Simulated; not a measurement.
# An added Zn started as a split pair with a Zn atom in zincblende ZnSe, 65 atoms, charge +2

All numbers come from an electronic-structure code (PAW, plane waves, no spin–orbit coupling) at the single k point (¼, ¼, ¼) without its symmetry partners. The atoms were relaxed with PBEsol in a fixed cell; other functionals are single points on those atoms unless said otherwise. The valence top and gap of the host come from its small cell on a dense mesh, with the band extrema sought between the mesh points, lined up by the mean potential, PBEsol gap 1.24 eV, HSE06 gap 2.50 eV, r²SCAN gap 1.94 eV. The charge correction uses an assumed dielectric constant of 8.6.

Relaxed structure:

```
CELL_PARAMETERS angstrom
11.26675 0.00000 0.00000
0.00000 11.26675 0.00000
0.00000 0.00000 11.26675
ATOMIC_POSITIONS crystal
Zn 0.00093 0.00055 0.00138
Zn 0.00008 0.99976 0.50046
Zn 0.00044 0.49998 0.00050
Zn 0.00147 0.50375 0.50433
Zn 0.50032 0.00013 0.00050
Zn 0.50420 0.00101 0.50433
Zn 0.50381 0.50343 0.00158
Zn 0.37874 0.37849 0.38053
Zn 0.24933 0.24902 0.00103
Zn 0.24167 0.24113 0.51217
Zn 0.25332 0.75334 0.00046
Zn 0.24950 0.75203 0.50459
Zn 0.75370 0.25295 0.00052
Zn 0.75229 0.24917 0.50455
Zn 0.75285 0.75252 0.00153
Zn 0.75485 0.75442 0.50086
Zn 0.24936 0.00086 0.24945
Zn 0.25345 0.99925 0.75423
Zn 0.24229 0.51058 0.24224
Zn 0.24944 0.50426 0.75226
Zn 0.75385 0.99942 0.25379
Zn 0.75294 0.00113 0.75323
Zn 0.75242 0.50442 0.24941
Zn 0.75503 0.50000 0.75511
Zn 0.00132 0.24908 0.24948
Zn 0.99959 0.25303 0.75423
Zn 0.99973 0.75342 0.25382
Zn 0.00149 0.75261 0.75320
Zn 0.51072 0.24183 0.24230
Zn 0.50465 0.24910 0.75228
Zn 0.50483 0.75218 0.24936
Zn 0.50039 0.75459 0.75512
Zn 0.51426 0.51403 0.51347
Se 0.12593 0.12557 0.12600
Se 0.12144 0.12106 0.63255
Se 0.12181 0.63122 0.12253
Se 0.12578 0.62722 0.62756
Se 0.63153 0.12148 0.12257
Se 0.62757 0.12541 0.62756
Se 0.62727 0.62693 0.12584
Se 0.63368 0.63330 0.63429
Se 0.37621 0.37587 0.12945
Se 0.37746 0.37710 0.62391
Se 0.37683 0.87632 0.12801
Se 0.37680 0.87641 0.62587
Se 0.87667 0.37649 0.12806
Se 0.87678 0.37640 0.62584
Se 0.87674 0.87637 0.12714
Se 0.87734 0.87700 0.62766
Se 0.37632 0.12888 0.37708
Se 0.37685 0.12747 0.87660
Se 0.37731 0.62360 0.37739
Se 0.37667 0.62535 0.87692
Se 0.87665 0.12750 0.37694
Se 0.87670 0.12648 0.87741
Se 0.87657 0.62530 0.37723
Se 0.87746 0.62691 0.87767
Se 0.12954 0.37596 0.37708
Se 0.12777 0.37650 0.87660
Se 0.12776 0.87628 0.37694
Se 0.12687 0.87636 0.87738
Se 0.62370 0.37694 0.37740
Se 0.62577 0.37632 0.87693
Se 0.62579 0.87619 0.37722
Se 0.62723 0.87711 0.87768
```

Chemical potentials μ are those of reference phases of the elements at zero temperature by the same functional (the usual solids, diamond for C, grey Sn, and the molecules H2, N2, O2, F2, Cl2, Br2 and S8).

| functional | E(defect) − E(host) − Σ nμ + q·E_VBM (eV) | monopole (eV) | alignment (eV) | formation energy at E_F = VBM (eV) | moment (μB) | wall time, shared host |
| --- | --- | --- | --- | --- | --- | --- |
| PBEsol | -0.28 | 0.84 | 0.05 | 0.61 | 0 (no spin) | 59 s on NVIDIA H100 (relaxation) |
| HSE06 | -1.19 | 0.84 | 0.08 | -0.27 | 0 (no spin) | 100 s on NVIDIA H100 |
| r²SCAN | -0.42 | 0.84 | 0.07 | 0.49 | 0 (no spin) | 20 s on NVIDIA H100 |

Question: How does the monopole term follow by hand for this cubic cell?

Answer: q²·α·e²/(4πε₀)/(2εL) with the Madelung constant α = 2.837 and e²/4πε₀ = 14.40 eV·Å: 4 × 2.837 × 14.40 / (2 × 8.6 × 11.267) = 0.84 eV.

HSE06 one-electron levels near the gap (the ten most localised at most), from the host's valence top, not corrected for the charge's images:

```csv
level (eV),spin,filling,atoms sharing it,element of the atom with most weight
-0.06,both,2.00,46.7,spread
-0.06,both,2.00,46.7,spread
2.40,both,0.00,8.2,Zn
```

r²SCAN one-electron levels near the gap (the ten most localised at most), from the host's valence top, not corrected for the charge's images:

```
level (eV)  spin  filling  atoms sharing it  element of the atom with most weight
     -0.05  both     2.00              48.3                                spread
     -0.05  both     2.00              48.3                                spread
      1.83  both     0.00               8.2                                    Zn
```

All elements are taken at their own reference at once; growth conditions shift these energies, within the limits that competing phases set.

One k point and a cell of this size can leave errors of several tenths of an eV in such numbers.
